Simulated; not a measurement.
# Stack of 1T-IrSTe under 2H-MoTe2, upper layer turned by 180° in a perpendicular field, part 2 of 4

Wanted: the out-of-plane response of the stack of 1T-IrSTe under 2H-MoTe2, upper layer turned by 180°. A positive field points along +c.

Plane-wave DFT, PBEsol-D3(BJ), built-in PAW (the session's first sound run).

So far. Step 2 (Relaxing the slab): The lattice constant a goes from 3.566 to 3.441 Å.

### 3. Single point, field 0

A sawtooth potential applies the field, turning back in the middle of the vacuum. With the dipole correction the typed value is the field outside the slab. The induced dipole is small, so the SCF threshold is tight.

The cell differs from the one that the last finished run ended in (c 43.211 → 27.499 Å).

input.yaml reads:

```yaml
crystal:
  lattice:
    - [3.440702814, 0.0, 0.0]
    - [-1.720351407, 2.9797360438, 0.0]
    - [0.0, 0.0, 27.4993234154]
  atoms:
    - { symbol: Te, position: [0.6666666667, 0.3333333333, 0.3272807794] }
    - { symbol: Ir, position: [0.0, 0.0, 0.3958706345] }
    - { symbol: S, position: [0.3333333333, 0.6666666667, 0.4371328456] }
    - { symbol: Te, position: [0.0, 0.0, 0.5407352408] }
    - { symbol: Mo, position: [0.3333333333, 0.6666666667, 0.6067246321] }
    - { symbol: Te, position: [0.0, 0.0, 0.6727192206] }
kpoints:
  mp_grid: { grid: [18, 18, 1] }
  band_path:
    path: [[0, 0, 0], [0.5, 0, 0], [0.33333333, 0.33333333, 0], [0, 0, 0]]
    npoints: 16
hamiltonian:
  xc: pbesol
  dispersion: d3bj
scf:
  occupations: { method: fermi_dirac, width: 0.05 }
  convergence: { dr2_threshold: 1.0e-10 }
efield:
  axis: 3
  dipole_correction: true
  ramp_position: 0.97
  ramp_width: 0.06
  amplitude: 0
output:
  dos: { projected: true, e_range: [-6, 5] }
  bader: true
  write_potential: true
  write_density: true
  volumetric_format: npy
  elf: true
```

Run with:

```bash
dft run input.yaml --threads 4 --pin off --max-ram 6144MiB --backend cpu --events-out ev --progress --plain --runs-dir out
```

Numbers of over 12 decimals in the logs are rounded to 6 here.

Output:

```text
[...]
Crystal: 6 atoms, lattice volume = 281.934 Å³
Basis set: ecut = 420 eV, 5479 PW (Γ)
Bands: 51, of which v1, the nominal top of the filled ones, is band 43 counted from 1 (42 counted from 0)
Symmetry: 6 space group operations
[...]
k-points: 37 of 324 (time reversal used)
[...]
SCF iter   1: F=—  HF=-38289.701057 eV  |F-HF|=—  |Δ(HF+E_count)|=         —  Δρ=4.83e-3  dr2=6.52e-1  ethr=1.77e-3  p=0.005 e·Å  D=3.46e-3 V/Å  ΔV_dip=-0.10 eV  dr2_dipole=1.18e-1  V_vac-E_F(+/−)=4.11/4.20 eV  ⟨swp⟩=11.6  Hψ=8821  notcnv=0
efield: sawtooth ramp at fractional position 0.9700 (set: `efield.ramp_position`, or a place that a band, a saddle search or an elastic batch's reference lends), width 0.0600; the density the first Hamiltonian is built on has a dipole p = 0.005 e·Å; the dipole correction subtracts the counter field D = 3.46e-3 V/Å, which shifts the + side's vacuum level by -0.10 eV against the − side's; the planar-averaged density in the ramp window peaks in size at 2.6e-5 e/Å³
[...]
SCF iter   2: F=—  HF=-38290.749620 eV  |F-HF|=—  |Δ(HF+E_count)|=    1.05e0  Δρ=1.70e-2  dr2=3.11e1  ethr=7.67e-4  p=-0.159 e·Å  D=-1.02e-1 V/Å  ΔV_dip=2.80 eV  dr2_dipole=1.43e1  V_vac-E_F(+/−)=6.75/3.94 eV  ⟨swp⟩=5.2  Hψ=4267  notcnv=0  defer=59  recentre
[...]
SCF iter  16: F=-38289.645336 eV  HF=-38289.645336 eV  |F-HF|=7.28e-12  |Δ(HF+E_count)|=  1.38e-10  Δρ=1.11e-7  dr2=5.47e-11  ethr=1.00e-12  p=-0.023 e·Å  D=-1.48e-2 V/Å  ΔV_dip=0.41 eV  dr2_dipole=3.03e-13  V_vac-E_F(+/−)=4.77/4.36 eV  ⟨swp⟩=13.5  Hψ=6023  notcnv=0
SCF 1 converged in 16 iterations: F = -38289.645336 eV  dr2 = 5.47e-11
[...]
NSCF: frozen V_eff on 49 k-points
efield: sawtooth ramp at fractional position 0.9700 (kept from the solve that this one continues, or follows in the run), width 0.0600; the density the first Hamiltonian is built on has a dipole p = -0.023 e·Å; the dipole correction subtracts the counter field D = -1.48e-2 V/Å, which shifts the + side's vacuum level by +0.41 eV against the − side's; the planar-averaged density in the ramp window peaks in size at 1.8e-6 e/Å³
[...]
SCF converged after 16 iterations
Free energy (F): -38289.645336 eV
[...]
Internal energy: -38289.633237 eV  (E = F + TS)
E sigma→0 (E₀):  -38289.639286 eV
Entropy (-TS):   -0.012099 eV (-2.016 meV/atom)
Fermi energy:    3.793812 eV
Dipole field:    D = -0.014829 V/Å  (p = -0.023105 e·Å, saw-weighted, corrected)
Work function:   Φ+ = 4.7676 eV   Φ− = 4.3598 eV
Levels:          The Fermi level and band energies are counted from a zero that moves with the ramp; work functions are not
[...]
--- Band table (eV; the first three rows and the last of 37) ---
  k-point 0: bands = [... 39 lower, 2.9163, 4.0797, 4.4180, 4.4180, 7.0456, 7.0456, 7.1618, 7.1618, ... 4 higher]
  k-point 1: bands = [... 39 lower, 2.9454, 3.7139, 4.4253, 4.6293, 6.7269, 6.9103, 6.9717, 7.1122, ... 4 higher]
  k-point 2: bands = [... 39 lower, 2.9601, 3.2329, 4.4238, 4.6775, 6.1095, 6.4218, 6.5351, 6.7395, ... 4 higher]
  k-point 36: bands = [... 39 lower, 2.2183, 2.5665, 2.8585, 3.6551, 4.6339, 5.0368, 5.2614, 6.3481, ... 4 higher]
--- Bader charges: 6 sites ---
  site symbol  charge [e]  shift [e]
     0     Te      0.0564     0.0001
     1     Ir      0.1246     0.0078
     2      S     -0.2313     0.0077
     3     Te     -0.2162     0.0003
     4     Mo      0.5383     0.0007
     5     Te     -0.2717     0.0004
  estimated error of the sums over rays = 4.6e-4 e
```

Run time: 86 s. Hardware: 4 threads of Arm Neoverse N1, shared host; peak memory 1 GiB.

This step gave:

```yaml
energy_at_zero_smearing: -38289.6393 eV
work_function_upper_face: 4.768 eV
work_function_lower_face: 4.360 eV
dipole_along_the_normal: -0.02310 e·Å
step_between_the_vacuum_levels: 0.4078 eV
```

Running mean over a fixed 2.7 Å (it still follows the layers) of the planar mean; the ramp of the sawtooth is left out. The electron's electrostatic potential energy less the Fermi level by z:

z (Å), electron's electrostatic potential energy less the Fermi level (eV) and a bar from the least value:
```
      3.5       4.36 #############################
      4.0       4.36 #############################
      4.5       4.36 #############################
      5.0       4.35 #############################
      5.5       4.34 #############################
      6.0       4.27 #############################
      6.5       3.99 ############################
      7.0       2.93 ##########################
      7.5       1.59 #######################
      8.0       0.55 #####################
      8.5      -1.08 ##################
      9.0      -2.77 ##############
      9.5      -5.22 #########
     10.0      -7.21 #####
     10.5      -9.06 ##
     11.0      -9.79 
     11.5      -9.29 #
     12.0      -7.06 ######
     12.5      -3.99 ############
     13.0      -2.03 ################
     13.5      -0.67 ###################
     14.0      -0.09 ####################
     14.5      -1.27 ##################
     15.0      -3.39 #############
     15.5      -6.02 ########
     16.0      -7.43 #####
     16.5      -8.31 ###
     17.0      -8.11 ###
     17.5      -7.16 #####
     18.0      -5.42 #########
     18.5      -2.69 ###############
     19.0      -0.73 ###################
     19.5       0.96 ######################
     20.0       1.99 ########################
     20.5       3.33 ###########################
     21.0       4.39 #############################
     21.5       4.68 ##############################
     22.0       4.75 ##############################
     22.5       4.76 ##############################
     23.0       4.77 ##############################
     23.5       4.77 ##############################
     24.0       4.77 ##############################
```

The density of states has structure finer than the step of the table below, so its rows give means over 0.25 eV, whole bins alone (the curve runs from -6 to 1.99 eV). Peaks (eV: height): -5.530: 14.2, -3.350: 15.3, -2.860: 10.8, -1.640: 10.7, -0.840: 11.3, 1.550: 13.8, 1.830: 16.8.

The density of states by energy, zero at the Fermi level; means over each step:

```
energy (eV)  density of states (states/eV a cell)
      -5.75                                  5.52
      -5.50                                  7.70
      -5.25                                  3.54
      -5.00                                  4.31
      -4.75                                  4.53
      -4.50                                  3.96
      -4.25                                  1.80
      -4.00                                  2.16
      -3.75                                  3.03
      -3.50                                  7.16
      -3.25                                  5.87
      -3.00                                  6.04
      -2.75                                  7.05
      -2.50                                  3.73
      -2.25                                  3.88
      -2.00                                  5.45
      -1.75                                  4.81
      -1.50                                  6.12
      -1.25                                  7.00
      -1.00                                  4.47
      -0.75                                  5.53
      -0.50                                  4.16
      -0.25                                  4.86
       0.00                                  1.08
       0.25                                 0.950
       0.50                                  1.34
       0.75                                  1.96
       1.00                                  2.15
       1.25                                  2.40
       1.50                                  6.43
       1.75                                  7.24
```

Projected DOS per atom over height of the atomic layer and energy from the Fermi level. Layers: Te Ir S Te Mo Te from below.

Ten even steps from '_' (0.00 states/eV) to '@' (2.65 states/eV), each cell a mean:
```
..--::..@@::
..::....@@::
__....__..__
..::::______
..__________
....________
::::..::**::
--==..::**::
..++..::++::
..##..--**--
..==..::==--
..==..::==::
..::..::==::
==%%..------
==++..::----
--==__--::--
............
__..__::::::
::--..::::--
::::::::::::
::%%%%::__..
--++==..____
```
Columns: height of the atomic layer (Å) from 9 to 18.5 (not evenly spaced); rows upwards: energy from the Fermi level (eV) from -5.96 to 1.96.

The electronic bands at the labelled points (eV, zero at the Fermi level):

```csv
point,band 40,band 41,band 42,band 43,band 44,band 45,band 46,band 47
Γ,-0.88,0.29,0.62,0.62,3.25,3.25,3.37,3.37
halfway,-1.01,-0.99,-0.41,0.25,1.35,1.82,2.21,2.54
M,-1.27,-1.22,-0.93,-0.21,1.54,1.63,1.87,2.44
halfway,-1.64,-1.46,-0.64,-0.28,1.05,1.52,1.89,2.18
K,-1.58,-1.23,-0.94,-0.14,0.84,1.24,1.47,2.55
halfway,-1.03,-0.86,-0.64,0.28,1.04,1.52,1.86,1.98
Γ,-0.88,0.29,0.62,0.62,3.25,3.25,3.37,3.37
```

Electrostatic potential energy in the ca plane at fractional y = 1.000, with atoms of Ir and Te within 0.2 Å of it. With pseudopotentials it is smooth inside the atoms' cores, unlike the true potential.

Ten even steps from '0' (-37 eV) to '9' (21 eV), each cell a mean:
```
77777630000477776479964677637996467777777777
77777652002677777545535677653553577777777777
77666666556677777654556666665456777777777777
76544667776666777777776655667777777777777777
76544667776666777777776545667777777777777777
76655666666667777766666655666666777777777777
77666664225677777643346666664334677777777777
77777640000577776458844677645884477777777777
77777620000477776489974677638997467777777777
```
Columns run along c (16.0 Å, from fractional 0.28 to 0.86 of the cell; values clipped at the 3rd and 97th percentile), rows up along a (3.4 Å). Atoms in or near the plane, at fractional coordinates: Ir at (0.40, 0.00), Te at (0.54, 0.00), Te at (0.67, 0.00).

ELF in the ca plane at fractional y = 1.000, with atoms of Ir and Te within 0.2 Å of it. It is the smooth field of the valence electrons, not physical close to the nuclei.

Values, 5 rows by 16 columns, each cell a mean:
```
0.15 0.27 0.45 0.57 0.27 0.25 0.49 0.22 0.39 0.37 0.25 0.45 0.77 0.25 0.01 0.00
0.55 0.50 0.33 0.35 0.50 0.19 0.47 0.49 0.30 0.27 0.49 0.53 0.35 0.05 0.00 0.00
0.65 0.49 0.33 0.34 0.64 0.26 0.18 0.33 0.20 0.21 0.33 0.23 0.06 0.01 0.00 0.00
0.45 0.47 0.33 0.39 0.41 0.18 0.55 0.48 0.35 0.32 0.48 0.59 0.52 0.10 0.00 0.00
0.09 0.21 0.51 0.57 0.29 0.27 0.44 0.15 0.38 0.36 0.19 0.39 0.80 0.30 0.02 0.00
```
Columns run along c (16.0 Å, from fractional 0.28 to 0.86 of the cell), rows up along a (3.4 Å). Atoms in or near the plane, at fractional coordinates: Ir at (0.40, 0.00), Te at (0.54, 0.00), Te at (0.67, 0.00).

Valence density in the ca plane at fractional y = 1.000, with atoms of Ir and Te within 0.2 Å of it. It is the smooth field of the valence electrons, not physical close to the nuclei.

Ten steps, logarithmic in the rise over the least value, from '0' (0 e/Å³) to '9' (15 e/Å³), each cell a mean:
```
00111257887421012479963211247996320000000000
01112235765321011346643222234664210000000000
11222223333221101123322222223332100000000000
12233222222322100111222233222211000000000000
12333221122322100011112233221111000000000000
11222222223221100122222222222221100000000000
01122234554321101234432222233443210000000000
00111246886321012368753212236875310000000000
00011258887421012489973211248997321000000000
```
Columns run along c (16.0 Å, from fractional 0.28 to 0.86 of the cell), rows up along a (3.4 Å). Atoms in or near the plane, at fractional coordinates: Ir at (0.40, 0.00), Te at (0.54, 0.00), Te at (0.67, 0.00).

The work function of the upper face is 4.77 eV.

### 4. Single point, field 0.1 V/Å

input.yaml: that of step 3 with these lines changed.

```diff
@@ -28,6 +28,4 @@
   ramp_width: 0.06
-  amplitude: 0
+  amplitude: 0.1
 output:
-  dos: { projected: true, e_range: [-6, 5] }
-  bader: true
   write_potential: true
@@ -35,2 +33 @@
   volumetric_format: npy
-  elf: true
```

Output:

```text
[...]
Crystal: 6 atoms, lattice volume = 281.934 Å³
Basis set: ecut = 420 eV, 5479 PW (Γ)
Bands: 51, of which v1, the nominal top of the filled ones, is band 43 counted from 1 (42 counted from 0)
Symmetry: 6 space group operations
[...]
k-points: 37 of 324 (time reversal used)
[...]
k-point 0: bands = [... 39 lower, 2.9263, 4.0725, 4.4038, 4.4038, 7.0422, 7.0422, 7.1201, 7.1622, ... 4 higher]
  k-point 1: bands = [... 39 lower, 2.9591, 3.7053, 4.4111, 4.6174, 6.7151, 6.9194, 6.9611, 7.1100, ... 4 higher]
  k-point 2: bands = [... 39 lower, 2.9774, 3.2291, 4.4095, 4.6659, 6.0948, 6.4394, 6.5410, 6.7283, ... 4 higher]
  k-point 36: bands = [... 39 lower, 2.2137, 2.5492, 2.8424, 3.6649, 4.6200, 5.0458, 5.2694, 6.3363, ... 4 higher]
[key lines of the parts left out:]
SCF converged after 15 iterations
Free energy (F): -38289.646429 eV
Fermi energy:    3.781471 eV
Dipole field:    D = 0.028888 V/Å  (p = 0.045009 e·Å, saw-weighted, corrected)
```

Elapsed: 68 s, on 4 threads; peak memory 0.97 GiB; 3.5 min of CPU time.

The dipole is 0.0450 e·Å, 0.0681 e·Å from its value without field.

### 5. Single point, field -0.1 V/Å

input.yaml: that of step 4 with these lines changed.

```diff
@@ -28,3 +28,3 @@
   ramp_width: 0.06
-  amplitude: 0.1
+  amplitude: -0.1
 output:
```

Output:

```text
[...]
Crystal: 6 atoms, lattice volume = 281.934 Å³
Basis set: ecut = 420 eV, 5479 PW (Γ)
Bands: 51, of which v1, the nominal top of the filled ones, is band 43 counted from 1 (42 counted from 0)
Symmetry: 6 space group operations
[...]
k-points: 37 of 324 (time reversal used)
[...]
k-point 0: bands = [... 39 lower, 2.9035, 4.0868, 4.4333, 4.4333, 7.0451, 7.0451, 7.1629, 7.1629, ... 4 higher]
  k-point 1: bands = [... 39 lower, 2.9291, 3.7228, 4.4406, 4.6419, 6.7379, 6.8991, 6.9817, 7.1011, ... 4 higher]
  k-point 2: bands = [... 39 lower, 2.9400, 3.2365, 4.4392, 4.6897, 6.1247, 6.4007, 6.5270, 6.7504, ... 4 higher]
  k-point 36: bands = [... 39 lower, 2.2232, 2.5849, 2.8757, 3.6426, 4.6486, 5.0254, 5.2510, 6.3604, ... 4 higher]
[key lines of the parts left out:]
SCF converged after 14 iterations
Free energy (F): -38289.651043 eV
Fermi energy:    3.807524 eV
Dipole field:    D = -0.058406 V/Å  (p = -0.091000 e·Å, saw-weighted, corrected)
```

Elapsed: 60 s, on 4 threads; peak memory 0.97 GiB; 3.4 min of CPU time.

The dipole is -0.0910 e·Å, -0.0679 e·Å from its value without field.

### 6. Single point, field 0.2 V/Å

input.yaml: that of step 5 with these lines changed.

```diff
@@ -28,3 +28,3 @@
   ramp_width: 0.06
-  amplitude: -0.1
+  amplitude: 0.2
 output:
```

Output:

```text
[...]
Crystal: 6 atoms, lattice volume = 281.934 Å³
Basis set: ecut = 420 eV, 5479 PW (Γ)
Bands: 51, of which v1, the nominal top of the filled ones, is band 43 counted from 1 (42 counted from 0)
Symmetry: 6 space group operations
[...]
k-points: 37 of 324 (time reversal used)
[...]
k-point 0: bands = [... 39 lower, 2.9338, 4.0650, 4.3905, 4.3905, 6.9273, 7.0360, 7.0360, 7.1632, ... 4 higher]
  k-point 1: bands = [... 39 lower, 2.9705, 3.6966, 4.3977, 4.6060, 6.7024, 6.9252, 6.9502, 6.9878, ... 4 higher]
  k-point 2: bands = [... 39 lower, 2.9921, 3.2249, 4.3961, 4.6547, 6.0803, 6.4538, 6.5447, 6.7171, ... 4 higher]
  k-point 36: bands = [... 39 lower, 2.2092, 2.5329, 2.8271, 3.6721, 4.6067, 5.0524, 5.2754, 6.3248, ... 4 higher]
[key lines of the parts left out:]
SCF converged after 15 iterations
Free energy (F): -38289.654345 eV
Fermi energy:    3.770245 eV
Dipole field:    D = 0.072743 V/Å  (p = 0.113338 e·Å, saw-weighted, corrected)
```

It took 62 s on 4 threads; peak memory 0.97 GiB; 3.5 min of CPU time.

The dipole is 0.113 e·Å, 0.136 e·Å from its value without field.

### 7. Single point, field -0.2 V/Å

input.yaml: that of step 6 with these lines changed.

```diff
@@ -28,3 +28,3 @@
   ramp_width: 0.06
-  amplitude: 0.2
+  amplitude: -0.2
 output:
```

Output:

```text
[...]
Crystal: 6 atoms, lattice volume = 281.934 Å³
Basis set: ecut = 420 eV, 5479 PW (Γ)
Bands: 51, of which v1, the nominal top of the filled ones, is band 43 counted from 1 (42 counted from 0)
Symmetry: 6 space group operations
[...]
k-points: 37 of 324 (time reversal used)
[...]
k-point 0: bands = [... 39 lower, 2.8880, 4.0938, 4.4496, 4.4496, 7.0396, 7.0396, 7.1663, 7.1663, ... 4 higher]
  k-point 1: bands = [... 39 lower, 2.9102, 3.7318, 4.4570, 4.6552, 6.7472, 6.8861, 6.9902, 7.0849, ... 4 higher]
  k-point 2: bands = [... 39 lower, 2.9171, 3.2399, 4.4556, 4.7026, 6.1402, 6.3761, 6.5169, 6.7607, ... 4 higher]
  k-point 36: bands = [... 39 lower, 2.2286, 2.6045, 2.8940, 3.6272, 4.6639, 5.0117, 5.2383, 6.3732, ... 4 higher]
[key lines of the parts left out:]
SCF converged after 15 iterations
Free energy (F): -38289.663528 eV
Fermi energy:    3.822570 eV
Dipole field:    D = -0.101845 V/Å  (p = -0.158681 e·Å, saw-weighted, corrected)
```

Elapsed: 67 s, on 4 threads; peak memory 0.97 GiB; 3.5 min of CPU time.

The dipole is -0.159 e·Å, -0.136 e·Å from its value without field.

### 8. Atoms held, field 0.35 V/Å

input.yaml: that of step 7 with these lines changed.

```diff
@@ -28,4 +28,6 @@
   ramp_width: 0.06
-  amplitude: -0.2
+  amplitude: 0.35
 output:
+  dos: { projected: true, e_range: [-6, 5] }
+  bader: true
   write_potential: true
@@ -33 +35,2 @@
   volumetric_format: npy
+  elf: true
```

Output:

```text
[...]
Crystal: 6 atoms, lattice volume = 281.934 Å³
Basis set: ecut = 420 eV, 5479 PW (Γ)
Bands: 51, of which v1, the nominal top of the filled ones, is band 43 counted from 1 (42 counted from 0)
Symmetry: 6 space group operations
[...]
k-points: 37 of 324 (time reversal used)
[...]
k-point 36: bands = [... 39 lower, 2.2020, 2.5094, 2.8051, 3.6787, 4.5873, 5.0584, 5.2810, 6.3074, ... 4 higher]
--- Bader charges: 6 sites ---
  site symbol  charge [e]  shift [e]
     0     Te      0.0352     0.0001
     1     Ir      0.1259     0.0078
     2      S     -0.2286     0.0077
     3     Te     -0.2190     0.0003
     4     Mo      0.5377     0.0007
     5     Te     -0.2511     0.0003
  estimated error of the sums over rays = 4.8e-4 e
[key lines of the parts left out:]
SCF converged after 15 iterations
Free energy (F): -38289.679053 eV
Fermi energy:    3.754708 eV
Dipole field:    D = 0.138744 V/Å  (p = 0.216172 e·Å, saw-weighted, corrected)
```

Wall time 98 s (4 threads); peak memory 1 GiB.

The dipole is 0.216 e·Å, 0.239 e·Å from its value without field.

[end of part 2 of 4]

[Logs are printed without paths, hosts, clocks, repeated set-up lines and the standing remarks that a program may print on its own settings, such as how far it seeks lower states.]

[Hosts, paths, dates, database ids (printed as entryN), source tags and the programs' standing remarks are cut or masked in the printed files.]

[Maps of the electrostatic potential energy from the program leave out the sawtooth potential of an applied field or a dipole correction, so their vacuum need not be flat; planar profiles and work functions include it.]
